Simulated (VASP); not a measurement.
# CdSe: convergence, bands with their orbital characters

CdSe, P6_3mc (no. 186), 4 atoms in the cell. PBE, projected bands; PAW potentials Cd, Se (PBE set). VASP 6.6.1.

Wanted: smallest gap over path and mesh within 0.01 eV; orbital make-up of the valence top within 0.02; orbital make-up of the conduction bottom within 0.02.

POSCAR:
```
CdSe
1.0
    4.3000000000      0.0000000000      0.0000000000
   -2.1500000000      3.7239092363      0.0000000000
    0.0000000000      0.0000000000      7.0200000000
Cd Se
2 2
Direct
    0.6666666667      0.3333333333      0.5000000000
    0.3333333333      0.6666666667      0.0000000000
    0.6666666667      0.3333333333      0.8850000000
    0.3333333333      0.6666666667      0.3850000000
```

The series start from Cutoff ENCUT (eV): 500; k mesh: 7 × 7 × 4; PREC: Accurate; Solver at the extra k points: default. Each series keeps the choices made before it, and each single choice may use up half of a tolerance.

## Cutoff ENCUT (eV)

| Cutoff ENCUT (eV) | Smallest gap over path and mesh (eV) | Orbital make-up of the valence top, largest deviation | Orbital make-up of the conduction bottom, largest deviation |
|---|---|---|---|
| 250 | 0.699 | 0.008 | 0.002 |
| 300 | 0.696 | 0.000 | 0.002 |
| 350 | 0.698 | 0.000 | 0.002 |
| 400 | 0.701 | 0.000 | 0.002 |
| 500 | 0.703 | 0.000 | 0.000 |
| 600 | 0.703 | 0.000 | 0.000 |
| 750 (reference) | 0.703 | 0.000 | 0.000 |

Chosen: 350, the loosest value from which every tighter one stays within half of the tolerance.

## k mesh

| k mesh | Smallest gap over path and mesh (eV) | Orbital make-up of the valence top, largest deviation | Orbital make-up of the conduction bottom, largest deviation |
|---|---|---|---|
| 3 × 3 × 2 | 0.674 | 0.000 | 0.000 |
| 4 × 4 × 2 | 0.691 | 0.000 | 0.000 |
| 5 × 5 × 3 | 0.695 | 0.000 | 0.000 |
| 7 × 7 × 4 | 0.698 | 0.000 | 0.000 |
| 8 × 8 × 5 | 0.699 | 0.000 | 0.000 |
| 10 × 10 × 6 (reference) | 0.699 | 0.000 | 0.000 |

Chosen: 5 × 5 × 3.

## PREC

| PREC | Smallest gap over path and mesh (eV) | Orbital make-up of the valence top, largest deviation | Orbital make-up of the conduction bottom, largest deviation | Time (s) |
|---|---|---|---|---|
| Accurate | 0.695 | 0.000 | 0.000 | 15 |
| Normal | 0.696 | 0.000 | 0.000 | 7.2 |
| Single | 0.696 | 0.000 | 0.000 | 14 |

Chosen: Normal, the fastest of those that stay within half of the tolerance.

## Solver at the extra k points

| Solver at the extra k points | Smallest gap over path and mesh (eV) | Orbital make-up of the valence top, largest deviation | Orbital make-up of the conduction bottom, largest deviation | Time (s) |
|---|---|---|---|---|
| default | 0.696 | 0.000 | 0.000 | 7.2 |
| KPOINTS_OPT_MODE 2 | 0.696 | 0.000 | 0.000 | 170 |
| KPOINTS_OPT_NKBATCH 48 | 0.696 | 0.000 | 0.000 | 6.6 |
| KPOINTS_OPT_NKBATCH 4 | 0.696 | 0.000 | 0.000 | 6.8 |

Chosen: default; no other choice that stays within half of the tolerance saves 30 % of the time.

## All choices together

| Input | Smallest gap over path and mesh (eV) | Orbital make-up of the valence top, largest deviation | Orbital make-up of the conduction bottom, largest deviation | Time (s) |
|---|---|---|---|---|
| program defaults, k points 0.5 per Å apart (naive) | 0.687 | 0.000 | 0.002 | 3.8 |
| chosen settings | 0.696 | 0.000 | 0.002 | 7.2 |
| reference settings throughout | 0.703 | 0.000 | 0.000 | 70 |

The tolerance is met.

## The input

INCAR:
```
SYSTEM = CdSe
PREC     = Normal         ! precision mode
ENCUT    = 350            ! plane-wave cutoff, eV
EDIFF    = 1E-6           ! SCF threshold, eV
ISMEAR   = 0              ! smearing method
SIGMA    = 0.02           ! smearing width, eV
LASPH    = .True.         ! aspherical terms in the spheres
LREAL    = .False.        ! projectors in reciprocal space
ALGO     = Normal         ! electronic algorithm
NELM     = 120            ! most SCF steps
LWAVE    = .False.        ! write WAVECAR
LCHARG   = .False.        ! write CHGCAR
NBANDS   = 26             ! bands
KPAR     = 4            
GGA      = PE             ! functional
LORBIT   = 11             ! projections on sites
```

KPOINTS:
```
Automatic mesh
0
Gamma
  5 5 3
  0 0 0
```

KPOINTS_OPT:
```
path GMKGALHA,LM,KH
10
line-mode
reciprocal
 0.0000000000  0.0000000000  0.0000000000  G
 0.5000000000  0.0000000000  0.0000000000  M

 0.5000000000  0.0000000000  0.0000000000  M
 0.3333333333  0.3333333333  0.0000000000  K

 0.3333333333  0.3333333333  0.0000000000  K
 0.0000000000  0.0000000000  0.0000000000  G

 0.0000000000  0.0000000000  0.0000000000  G
 0.0000000000  0.0000000000  0.5000000000  A

 0.0000000000  0.0000000000  0.5000000000  A
 0.5000000000  0.0000000000  0.5000000000  L

 0.5000000000  0.0000000000  0.5000000000  L
 0.3333333333  0.3333333333  0.5000000000  H

 0.3333333333  0.3333333333  0.5000000000  H
 0.0000000000  0.0000000000  0.5000000000  A

 0.5000000000  0.0000000000  0.5000000000  L
 0.5000000000  0.0000000000  0.0000000000  M

 0.3333333333  0.3333333333  0.0000000000  K
 0.3333333333  0.3333333333  0.5000000000  H
```

Commands:
```
cat potpaw_PBE.64/Cd/POTCAR potpaw_PBE.64/Se/POTCAR > POTCAR
mpirun -np 4 vasp_std > vasp.out
```

Limits: spin-orbit coupling is left out, which changes bands, gaps and masses where heavy elements take part.

The chosen input took VASP 6.6.1 7.2 s on 4 cores (AMD EPYC 9R45 (Zen 5)), a shared host.

## An input that fails: projection on spheres without radii

It ends without the result that was asked for.

Changes against the starting input:
```
- LORBIT = 11
+ LORBIT = 1
```
